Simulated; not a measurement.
## ScF3 (Pm-3m) at 2 levels of theory

One geometry, relaxed with PBE; plane waves with PAW potentials, scalar-relativistic. No spin polarisation. Gaps are the least over mesh and band path; pressure is positive in compression.

```cif
data_structure
_symmetry_space_group_name_H-M 'Pm-3m'
_symmetry_Int_Tables_number 221
_cell_length_a 4.0628
_cell_length_b 4.0628
_cell_length_c 4.0628
_cell_angle_alpha 90.000
_cell_angle_beta 90.000
_cell_angle_gamma 90.000
_cell_volume 67.06
loop_
_atom_site_label
_atom_site_type_symbol
_atom_site_symmetry_multiplicity
_atom_site_Wyckoff_symbol
_atom_site_fract_x
_atom_site_fract_y
_atom_site_fract_z
_atom_site_occupancy
Sc1 Sc 1 b 0.50000 0.50000 0.50000 1
F1 F 3 c 0.00000 0.50000 0.50000 1
```

```json
{"level": "PBE", "cutoff (eV)": "420", "k mesh": "6×6×6", "gap (eV)": "6.15", "pressure (GPa)": "0.0"}
```

**Question.** What comes out on the same cell with LDA?

**Answer.**
```
level  cutoff (eV)  k mesh  gap (eV)  pressure (GPa)
  LDA          420   6×6×6      6.02            -6.2
```

The cell was relaxed from a distorted copy of a database structure.

Wall times with 4 atoms in the input, where recorded: PBE cell relaxation, 6.7 s; PBE single point, 26 s; LDA single point, 26 s. They ran on one thread of Arm Neoverse V2. The times give a sense of scale, and aren't a controlled comparison. The hosts were shared, and the program was a development build.
